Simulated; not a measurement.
**Rb₃Sb, single run**

input.yaml:

```yaml
crystal:
  lattice:
    - [3.027317, 5.243467, 0.0]
    - [-3.027317, 5.243467, 0.0]
    - [0.0, 0.0, 10.69216]
  atoms:
    - { symbol: Sb, position: [0.3333, 0.3334, 0.25] }
    - { symbol: Sb, position: [0.6666, 0.6667, 0.75] }
    - { symbol: Rb, position: [0.3333, 0.3334, 0.5833] }
    - { symbol: Rb, position: [0.6666, 0.6667, 0.0833] }
    - { symbol: Rb, position: [0.3333, 0.3334, 0.9167] }
    - { symbol: Rb, position: [0.6667, 0.6667, 0.4167] }
    - { symbol: Rb, position: [0.0, 0.0, 0.25] }
    - { symbol: Rb, position: [0.0, 0.0, 0.75] }
  symmetry: { tolerance: 0.0003 }
kpoints:
  mp_grid: { grid: [1, 1, 1], shift: [0, 0, 0] }
magnetization:
  spin_polarized: false
scf:
  occupations: { method: fermi_dirac }
  max_iter: 100
hamiltonian:
  pseudopotentials: { kind: paw }
  xc: pbesol
basis:
  ecutwfc: 420
output:
  forces: true
  stress: true
  eigenvalues: true
```

Launch command:

```bash
dft run input.yaml --threads 1 --pin off --max-ram 2560MiB --backend cpu --events-out ev --progress --plain --runs-dir out
```

Origin of the cell: a known structure type with other elements, at an estimated volume, so it need not be a known compound.

The smearing width isn't typed, so it takes its default of 0.1 eV.

Output (shortened):

```
SCF iter   1: F=—  HF=-32120.560792 eV  Δρ=4.48e-3  dr2=9.30e-2
SCF iter   2: F=—  HF=-32120.561477 eV  Δρ=1.79e-3  dr2=1.53e-2
SCF iter   3: F=—  HF=-32120.561371 eV  Δρ=5.55e-4  dr2=2.98e-3
SCF iter   4: F=—  HF=-32120.561609 eV  Δρ=3.44e-4  dr2=6.22e-4
SCF iter   5: F=—  HF=-32120.561451 eV  Δρ=6.32e-5  dr2=4.80e-5
SCF iter   6: F=—  HF=-32120.561690 eV  Δρ=2.97e-5  dr2=7.47e-6
SCF iter   7: F=—  HF=-32120.561690 eV  Δρ=1.08e-5  dr2=1.16e-6
SCF iter   8: F=-32120.561690 eV  HF=-32120.561690 eV  Δρ=3.47e-6  dr2=7.52e-8
SCF 1 converged in 8 iterations: F = -32120.561690 eV  dr2 = 7.52e-8
SCF converged after 8 iterations
Free energy (F): -32120.561690 eV
Harris-Foulkes:  -32120.561690 eV  (|F-HF|=5.13e-9)
Internal energy: -32120.314124 eV  (E = F + TS)
E sigma→0 (E₀):  -32120.437907 eV
Entropy (-TS):   -0.247566 eV (-30.946 meV/atom)
[… 21 lines left out …]
  atom   4  Rb     0.000000     0.000000     0.330195
  atom   5  Rb    -0.000000    -0.000000    -0.330195
  atom   6  Rb     0.000000    -0.000000    -0.330195
  atom   7  Rb    -0.000000    -0.000000     0.000000
  atom   8  Rb    -0.000000    -0.000000     0.000000
  max |Σ_I F_I| component: 0.0 eV/Å
--- Stress (GPa, compression-positive) ---
       -1.156195       0.000000       0.000000
        0.000000      -1.156195       0.000000
        0.000000       0.000000       1.455082
  P = ⅓ Tr σ = -0.2858 GPa (-2.858 kbar)
```

Problem. What is wrong with this input?

Solution. It holds one k-point for a small cell: `kpoints.mp_grid.grid` typed as [1, 1, 1]. Self-consistency was reached. Its numbers aren't properties of the system.

It ran for 2.6 s of wall time on 1 CPU thread(s) of a shared host, from the program's own first density.
